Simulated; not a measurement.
## Lattice dynamics at Γ of RbCl (CsCl type)

Perturbation theory with PBEsol on the PBEsol cell, ground state and force constants on a 6×6×6 mesh. The calculation is spin-unpolarised, and the structure need not be a phase that has been made.

It is cubic, Pm-3m (No. 221); conventional cell a = 3.889 Å, 29.40 Å³ an atom. Around Rb lie 8 Cl at 3.37 Å; around Cl lie 8 Rb at 3.37 Å.

```cif
data_structure
_symmetry_space_group_name_H-M 'Pm-3m'
_symmetry_Int_Tables_number 221
_cell_length_a 3.8887
_cell_length_b 3.8887
_cell_length_c 3.8887
_cell_angle_alpha 90.000
_cell_angle_beta 90.000
_cell_angle_gamma 90.000
_cell_volume 58.80
loop_
_atom_site_label
_atom_site_type_symbol
_atom_site_symmetry_multiplicity
_atom_site_Wyckoff_symbol
_atom_site_fract_x
_atom_site_fract_y
_atom_site_fract_z
_atom_site_occupancy
Rb1 Rb 1 a 0.00000 0.00000 0.00000 1
Cl1 Cl 1 b 0.50000 0.50000 0.50000 1
```

Optical modes without the longitudinal term:

| ω (cm⁻¹) | degeneracy | IR intensity, summed over the level ((D/Å)²/amu) |
| --- | --- | --- |
| 100 | 3 | 4.22 |

The optical mode at Γ lies at 100 cm⁻¹ without the longitudinal term. With the long-range field the highest mode reaches 169 cm⁻¹.

The clamped-ion dielectric constant comes out as 2.75 in all directions. With the ions relaxed, ε⁰ is 7.9 in all directions. Born charges, averaged over directions: Rb +1.24, Cl -1.24 e.

With one polar mode in a cubic crystal the Lyddane-Sachs-Teller relation applies: (ω_LO/ω_TO)² = (168.9/99.7)² = 2.871, and ε⁰/ε∞ = 7.886/2.747 = 2.871. The refractive index √ε∞ is 1.66.

For comparison, on the r2SCAN cell the mean ε∞ is 2.54 with r2SCAN (ground state on 6×6×6; least gap 5.76 eV), 2.65 with PBE (ground state on 6×6×6; least gap 4.98 eV).

Timing: 8 timed runs behind this took 1.6 to 32 s of wall time each (median 6.8 s), on 2 threads (processor not recorded). Of these: PBE band structure (2 atoms), 1.6 s; r2SCAN single point (2 atoms), 2.7 s; PBEsol relaxation (2 atoms), 3.8 s; PBE relaxation (2 atoms), 4.4 s; r2SCAN relaxation (2 atoms), 9.3 s; PBEsol phonon run, 12 s. Each time covers all that its run computed. The program was a development build.
